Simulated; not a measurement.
Wanted: the native input for a run.

```
Task                : density of states
Functional          : PBE
Potentials or basis : all-electron PAW datasets made for the crystal
Cutoff              : 300 eV (chosen from the basis error)
k mesh              : 9 × 9 × 9
Occupations         : fermi-dirac, width 0.05 eV
Spin                : no spin polarisation
```

The system is MoP.

```
Mo P
1.0
     0.00000    2.47573    2.47573
     2.47573    0.00000    2.47573
     2.47573    2.47573    0.00000
Mo P
1 1
Direct
  0.50000 0.50000 0.50000
  0.00000 0.00000 0.00000
```

The cell was built by a generator and needn't be a form met in nature.

These files were run (other wordings do the same):

input.yaml

```yaml
crystal:
  lattice:
    - [0.0, 2.47573, 2.47573]
    - [2.47573, 0.0, 2.47573]
    - [2.47573, 2.47573, 0.0]
  atoms:
    - { symbol: Mo, position: [0.5, 0.5, 0.5] }
    - { symbol: P, position: [0.0, 0.0, 0.0] }
kpoints:
  mp_grid: { grid: [9, 9, 9] }
scf:
  occupations: { method: fermi_dirac, width: 0.05 }
hamiltonian:
  xc: pbe
  pseudopotentials: { kind: all_electron, datasets: crystal }
output:
  forces: true
  stress: true
  eigenvalues: true
  dos: { projected: false, de: 0.2, e_range: [-20, 8] }
```

Potentials or basis: all-electron PAW datasets made for the crystal.

Command:

```console
$ dft run input.yaml --threads 1 --pin off --max-ram 3072MiB --backend cpu --events-out ev --progress --plain --runs-dir out
```

Results of the run:

```yaml
Pressure: 0.1 GPa
Band_gap_on_the_k_mesh: none (metal or under the smearing width)
```

Caveat: the program warned that the printed levels may be off, so bands, gaps and densities of states are rough.

Wall time 3.3 s on 1 thread of Intel(R) Xeon(R) 6975P-C (Granite Rapids) (shared host), peak memory 0.48 GiB.
